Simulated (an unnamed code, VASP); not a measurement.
## One calculation of Hg, two programs

```xyz
1
Lattice="2.9208 0.0000 0.0000 0.0000 2.9208 0.0000 0.0000 0.0000 2.9208" Properties=species:S:1:pos:R:3 pbc="T T T"
Hg    0.0000    0.0000    0.0000
```

The cell was built by a generator and needn't be a form met in nature.

Alike in both runs: task relaxation of cell and atoms; functional PBE; k mesh 11 × 11 × 11; occupations fermi-dirac, width 0.1 eV; no spin polarisation.

|  | VASP | unnamed code |
| --- | --- | --- |
| version | VASP 6.6.1 | unnamed code |
| potentials or method | VASP PAW PBE potentials, release 64 (Hg) | plane waves (420 eV) with PAW, scalar-relativistic |
| plane-wave cutoff (eV) | 600 | 420 |
| valence electrons in the cell | 12 | 20 |

The unnamed code gave:

* relaxed volume (Å³/atom): 29.63
* relaxed cell length with the largest relative difference (Å): 3.094
* energy change over the relaxation (meV/atom): -65

Question: What did VASP give for the same quantities?

Answer: Relaxed volume (Å³/atom): 30.14; relaxed cell length with the largest relative difference (Å): 3.112; energy change over the relaxation (meV/atom): -74.

The two sets of potentials don't hold the same shells in valence.

Caveats: the volume moved by over 15 % (VASP). Spin-orbit coupling is left out, which matters for the levels of Hg.
